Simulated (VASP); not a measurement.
The system is Si2W.

```
Si W
1.0
     0.00000    2.87420    2.87420
     2.87420    0.00000    2.87420
     2.87420    2.87420    0.00000
Si W
2 1
Direct
  0.25000 0.25000 0.25000
  0.75000 0.75000 0.75000
  0.00000 0.00000 0.00000
```

The cell was built by a generator and needn't be a form met in nature.

* Program: VASP 6.6.1
* Task: relaxation of cell and atoms
* Functional: PBE
* Potentials or basis: VASP PAW PBE potentials, release 64 (Si, W_sv)
* Cutoff: 600 eV
* k mesh: 8 × 8 × 8
* Occupations: gaussian, width 0.05 eV
* Spin: no spin polarisation

At the start: pressure 11.4 GPa; volume 15.83 Å³/atom.

Task: Where does the relaxation end?

Result: Over 4 steps the energy falls by 40.5 meV/atom and the volume is 16.99 Å³/atom (+7.4 %); space group Fm-3m (No. 225, to 0.05 Å).

The path:
| step | energy change (eV) | largest force (eV/Å) | pressure (GPa) | volume (Å³) |
| --- | --- | --- | --- | --- |
| 1 | 0.0000 | 0.0000 | 11.38 | 47.49 |
| 2 | 0.0336 | 0.0000 | -9.47 | 55.64 |
| 3 | -0.1216 | 0.0000 | -0.20 | 51.06 |
| 4 | -0.1216 | 0.0000 | 0.01 | 50.98 |

Final structure:
```cif
data_structure
_symmetry_space_group_name_H-M 'P 1'
_symmetry_Int_Tables_number 1
_cell_length_a 4.1621
_cell_length_b 4.1621
_cell_length_c 4.1621
_cell_angle_alpha 60.000
_cell_angle_beta 60.000
_cell_angle_gamma 60.000
_cell_volume 50.98
loop_
_atom_site_label
_atom_site_type_symbol
_atom_site_fract_x
_atom_site_fract_y
_atom_site_fract_z
_atom_site_occupancy
Si1 Si 0.25000 0.25000 0.25000 1
Si2 Si 0.75000 0.75000 0.75000 1
W1 W 0.00000 0.00000 0.00000 1
```

Timing: the PBE cell relaxation behind this (3 atoms in its input) took 56 s of wall time on one MPI rank of Intel Xeon Platinum 8488C (Sapphire Rapids). Launch command: `mpirun -np 1 vasp_std > vasp.out`. The host was shared with other jobs.
